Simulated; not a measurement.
Computed with DFT PBE, scalar-relativistic, plane waves, PAW. Settings: cutoff 420 eV, Γ-centred meshes spaced at most about 0.3 Å⁻¹, and about 0.25 Å⁻¹ or finer for metals (2π included), Gaussian smearing. No spin polarisation.

These are static total energies at zero pressure.

Problem. Order these relaxed structures of Lu3NbF by energy, lowest first, with the energy over the lowest of them.
1.

```
CELL_PARAMETERS angstrom
5.37902 0.00000 0.00000
0.00000 5.37902 0.00000
0.00000 0.00000 5.37902
ATOMIC_POSITIONS crystal
Lu 0.00000 0.00000 0.50000
Lu 0.50000 0.00000 0.00000
Lu 0.00000 0.50000 0.00000
Nb 0.00000 0.00000 0.00000
F 0.50000 0.50000 0.50000
```

2.

```
CELL_PARAMETERS angstrom
4.74112 0.00000 0.00000
0.00000 4.74112 0.00000
0.00000 0.00000 4.74112
ATOMIC_POSITIONS crystal
Lu 0.50000 0.50000 0.00000
Lu 0.50000 0.00000 0.50000
Lu 0.00000 0.50000 0.50000
Nb 0.00000 0.00000 0.00000
F 0.50000 0.50000 0.50000
```

Solution. 2 (0 meV/atom), 1 (993 meV/atom). Forms: cell 2 antiperovskite type, Pm-3m; cell 1 Pm-3m. Counting Lu or Nb atoms around F (for each partner element, those within 1.25 times its shortest distance or 1.15 times the sum of covalent radii, where it is the nearest in units of that sum or under 1.3; the shortest distance is added where it exceeds 1.18 times the sum of covalent radii): cell 2 has F 6; cell 1 has F 12 from 3.8 Å. Both come from invented guesses.

A magnetic state wasn't ruled out in cells without spin, among them Pm-3m at 21.3 Å³/atom, Pm-3m at 31.1 Å³/atom. Cells relaxed within their symmetry can be saddle points. Some candidate types were left out of the draw beforehand, so a known form may be missing.
